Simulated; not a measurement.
# TaS$_{2}$: reading a single point

```yaml
crystal:
  lattice:
    - [1.62035, 2.80653, 0.00000]
    - [-1.62035, 2.80653, 0.00000]
    - [0.00000, 0.00000, 23.58824]
  atoms:
    - { symbol: S, position: [0.33330, 0.33340, 0.68400] }
    - { symbol: S, position: [0.66660, 0.66670, 0.18400] }
    - { symbol: S, position: [0.33330, 0.33340, 0.81600] }
    - { symbol: S, position: [0.66670, 0.66670, 0.31600] }
    - { symbol: S, position: [0.33330, 0.33340, 0.06569] }
    - { symbol: S, position: [0.66660, 0.66670, 0.56569] }
    - { symbol: S, position: [0.33330, 0.33340, 0.43431] }
    - { symbol: S, position: [0.66670, 0.66670, 0.93431] }
    - { symbol: Ta, position: [0.00000, 0.00000, 0.00000] }
    - { symbol: Ta, position: [0.00000, 0.00000, 0.50000] }
    - { symbol: Ta, position: [0.00000, 0.00000, 0.25000] }
    - { symbol: Ta, position: [0.00000, 0.00000, 0.75000] }
```

The numbers come from plane-wave PAW DFT: r2SCAN, no spin polarisation, 500 eV, 12×12×2 Γ-centred k points, fermi-dirac occupations (width 0.0112 eV). Nothing was relaxed.

- Charges: Bader charges in e: Ta +1.81 to +1.92, S -0.93. In the mean Ta gives up most and S takes most.
- Contacts: S–Ta at 2.43 Å: least valence density 0.56 e/Å³ and ELF 0.31 there. These are pseudo-fields; inside the PAW spheres they differ from the all-electron ones.
- Electronic structure: It is a metal, with about 6.6 states/eV a cell as the mean within 0.25 eV of the Fermi level, mostly Ta d (68 %) and S p (26 %).
- Forces: The largest is on S1 (and as large on other atoms): 0.26 eV/Å, components (0.00, 0.00, -0.26). It makes 130° with the line to a nearest neighbour, Ta12 at 2.43 Å.
- Stress: The pressure is 9.7 GPa (compression positive), so with the atoms held at these fractions the cell would first expand. The principal stresses 5.3, 11.8, 11.8 GPa differ, so its shape would change too.

Origin: a known structure type with other elements, at an estimated volume, so it need not be a known compound. Caveats: many states at the Fermi level without spin polarisation, so a magnetic state may lie lower.

Cost: 4.1 min on 1 thread of Intel(R) Xeon(R) Platinum 8375C CPU @ 2.90GHz (Ice Lake), with other jobs on the host, peak memory 1.3 GiB (start from a saved density). The time holds forces, stress, Bader, DOS, bands, ELF.
